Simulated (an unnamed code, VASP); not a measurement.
# Fe: VASP beside the unnamed code

```
Fe
1.0
     0.00000    2.43832    2.43832
     2.43832    0.00000    2.43832
     2.43832    2.43832    0.00000
Fe
2
Direct
  0.12500 0.12500 0.12500
  0.87500 0.87500 0.87500
```

Alike in both runs: task single point; functional BLYP; k mesh 12 × 12 × 12; occupations fermi-dirac, width 0.1 eV; no spin polarisation.

|  | VASP | unnamed code |
| --- | --- | --- |
| version | VASP 6.6.1 | unnamed code |
| potentials or method | VASP PAW PBE potentials, release 64 (Fe) | plane waves (420 eV) with PAW, scalar-relativistic |
| plane-wave cutoff (eV) | 520 | 420 |
| valence electrons in the cell | 16 | 32 |

|  | VASP | unnamed code | unnamed code less VASP |
| --- | --- | --- | --- |
| pressure (GPa) | 5.0 | 6.1 | +1.11 |

With one functional, cell and mesh, what is left measures potentials, basis and numerics. The two sets of potentials don't hold the same shells in valence.

Caveats: the PAW data sets were made with another functional, which shifts forces and pressure a little (VASP); the run has no spin polarisation. Spin polarisation is off, so any magnetic state and its effect on volume and gap are missing.

Cost of the runs:

- unnamed code: 1.5 s of wall time on 2 threads of an Intel Xeon Platinum 8259CL (Skylake/Cascade Lake).

Each time is that of a single run on a host shared with other jobs, which can slow it. A time includes anything else that the run computed. The unnamed code was a development build.
